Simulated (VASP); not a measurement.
# PbTe: energy along a vibration (SMASS = -2)

PbTe, R3m (no. 160), 2 atoms in the cell. PBE, energy along a line of displacements; PAW potentials Pb_d, Te (PBE set).

Space group without the displacement: Pm-3m (no. 221); Mode: optical mode at Gamma along [111]; Step along the mode (Å): 0.01.

## Input

INCAR:
```
SYSTEM = TePb
  ALGO = Normal
  EDIFF = 1E-7
  ENCUT = 360
  GGA = PE
  IBRION = 0
  ISMEAR = 0
  ISYM = 0
  IWAVPR = 11
  KPAR = 2
  LASPH = .TRUE.
  LCHARG = .FALSE.
  LREAL = .FALSE.
  LWAVE = .FALSE.
  NELMIN = 4
  NSW = 9
  POTIM = 1
  PREC = Accurate
  SIGMA = 0.03
  SMASS = -2
```

KPOINTS:
```
Automatic mesh
0
Gamma
  6 6 6
  0 0 0
```

POSCAR:
```
TePb
1.0
    4.0022870000      0.0000000000      0.0000000000
    0.0000000000      4.0022870000      0.0000000000
    0.0000000000      0.0000000000      4.0022870000
Pb Te
1 1
Direct
   -0.0021991576     -0.0021991576     -0.0021991576
    0.5035710459      0.5035710459      0.5035710459

    0.0022004150   0.0022004150   0.0022004150
   -0.0035730877  -0.0035730877  -0.0035730877
```

Commands:
```
cat potpaw_PBE.64/Pb_d/POTCAR potpaw_PBE.64/Te/POTCAR > POTCAR
mpirun -np 2 vasp_std > vasp.out
```

## Result

- Harmonic frequency (THz, negative if unstable): -1.81
- Force constant (eV/Å²): -1.06
- Cubic term (eV/Å³): 0.0
- Quartic term (eV/Å⁴): 9

Energy along the mode:

| Displacement (Å) | Energy (meV) |
|---|---|
| -0.040 | 0.000 |
| -0.030 | 0.355 |
| -0.020 | 0.614 |
| -0.010 | 0.771 |
| 0.000 | 0.824 |
| 0.010 | 0.771 |
| 0.020 | 0.614 |
| 0.030 | 0.355 |
| 0.040 | 0.000 |

OSZICAR:
```
N       E                     dE             d eps       ncg     rms          rms(c)
DAV:   1     0.132856204668E+03    0.13286E+03   -0.76072E+03  3166   0.106E+03
DAV:   2     0.181202005660E+01   -0.13104E+03   -0.12873E+03  3322   0.304E+02
DAV:   3    -0.705532479953E+01   -0.88673E+01   -0.86892E+01  4168   0.856E+01
DAV:   4    -0.724760545795E+01   -0.19228E+00   -0.19208E+00  4032   0.153E+01
DAV:   5    -0.725349801192E+01   -0.58926E-02   -0.58925E-02  4298   0.217E+00    0.351E+00
DAV:   6    -0.707796707702E+01    0.17553E+00   -0.49892E-01  4228   0.531E+00    0.224E+00
DAV:   7    -0.707833194204E+01   -0.36487E-03   -0.44624E-02  3522   0.117E+00    0.110E+00
DAV:   8    -0.707833936484E+01   -0.74228E-05   -0.29495E-03  3766   0.661E-01    0.166E-01
DAV:   9    -0.707843755659E+01   -0.98192E-04   -0.19095E-04  3934   0.117E-01    0.547E-02
DAV:  10    -0.707845988922E+01   -0.22333E-04   -0.36749E-05  3694   0.568E-02    0.614E-03
DAV:  11    -0.707845954099E+01    0.34823E-06   -0.19365E-06  4070   0.178E-02    0.187E-03
DAV:  12    -0.707845936298E+01    0.17801E-06   -0.21053E-07  3006   0.583E-03    0.467E-04
[... left out ...]
      8 T=  3166. E= -.66688777E+01 F= -.70781042E+01 E0= -.70778545E+01  EK= 0.40923E+00 SP= 0.00E+00 SK= 0.00E+00
[... last step whole ...]
       N       E                     dE             d eps       ncg     rms          rms(c)
DAV:   1    -0.707824251682E+01   -0.13832E-03   -0.12549E-01  3166   0.233E+00    0.398E-02
DAV:   2    -0.707845746564E+01   -0.21495E-03   -0.21950E-03  4598   0.486E-01    0.110E-02
DAV:   3    -0.707845888963E+01   -0.14240E-05   -0.34966E-05  4180   0.503E-02    0.737E-03
DAV:   4    -0.707845923533E+01   -0.34570E-06   -0.50276E-06  4102   0.219E-02    0.190E-03
DAV:   5    -0.707845927059E+01   -0.35260E-07   -0.54691E-07  3436   0.568E-03
      9 T=  3166. E= -.66692327E+01 F= -.70784593E+01 E0= -.70782097E+01  EK= 0.40923E+00 SP= 0.00E+00 SK= 0.00E+00
```

VASP 6.6.1 took 102 s on 2 cores (Intel Xeon Platinum 8259CL @ 2.50GHz (Skylake/Cascade Lake)), a shared host.
